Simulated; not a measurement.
All numbers below come from DFT PBE, scalar-relativistic, plane waves, PAW. All cells share a 420 eV cutoff and Γ-centred k meshes spaced at most about 0.3 Å⁻¹ (about 0.25 or finer for metals, 2π included). No spin polarisation in the final relaxations.

All energies are static (0 K, no zero-point motion).

Two relaxed structures of BeZn2Te3:

A.

```
CELL_PARAMETERS angstrom
-2.00327 2.00327 8.42623
2.00327 -2.00327 8.42623
2.00327 2.00327 -8.42623
ATOMIC_POSITIONS crystal
Be 0.50000 0.50000 0.00000
Zn 0.83256 0.83256 0.00000
Zn 0.16744 0.16744 0.00000
Te 0.00000 0.00000 0.00000
Te 0.65731 0.65731 0.00000
Te 0.34269 0.34269 0.00000
```

B.

```
CELL_PARAMETERS angstrom
4.25084 0.00000 0.00000
-2.12542 3.68133 0.00000
0.00000 0.00000 10.43358
ATOMIC_POSITIONS crystal
Be 0.33333 0.66667 0.66720
Zn 0.00000 0.00000 0.99410
Zn 0.66667 0.33333 0.34131
Te 0.33333 0.66667 0.90173
Te 0.66667 0.33333 0.59700
Te 0.00000 0.00000 0.24867
```

Question: Which form is favoured at zero pressure, and by what margin per atom?

Answer: B is lower, by 0.36 eV/atom. A has Be and Zn ordered on rock salt sites, space group I4/mmm (No. 139), 22.5 Å³/atom and no gap on its mesh; B has Be and Zn ordered on zinc blende sites, space group P3m1 (No. 156), 27.2 Å³/atom and a gap of 1.61 eV. Counting Te atoms around Be and Zn (those within 1.25 times the shortest such distance or 1.15 times the sum of covalent radii), A has Be 6, Zn 6 and B has Be 4, Zn 4. The lower one is the more open, so pressure narrows the difference. In A, Be has 2 Te at 2.65 Å and 4 Te at 2.83 Å; around Zn lie 6 Te at 2.82–2.95 Å; around Te on a site of symmetry 4/mmm lie 2 Zn at 2.82 Å and 4 Be at 2.83 Å; 1 more site not described. In B, Be has 4 Te at 2.45–2.56 Å; around Zn on its first site lie 4 Te at 2.64–2.66 Å; Te on its first site has 1 Be at 2.45 Å and 3 Zn at 2.64 Å; 3 more sites not described. Both come from invented guesses.

These runs have no spin–orbit coupling, which can matter for Te. Kohn–Sham gaps at this level usually fall short of measured ones. The missing spin–orbit coupling can work the other way here. With atoms moved at random, P3m1 came back. Other cells relaxed within their symmetry can be saddle points.

Of two of the runs behind this (PBE cell relaxation; inputs of 6 atoms), the shorter took 34 s of wall time and the longer 3.5 min, on one thread of Intel Xeon 6975P-C (Granite Rapids). Launch command: `dft run input.yaml --threads 1 --pin off --max-ram 2560MiB --backend cpu --events-out ev --progress --plain --runs-dir out`. The hosts were shared, so the times are rough. The program was a development build.
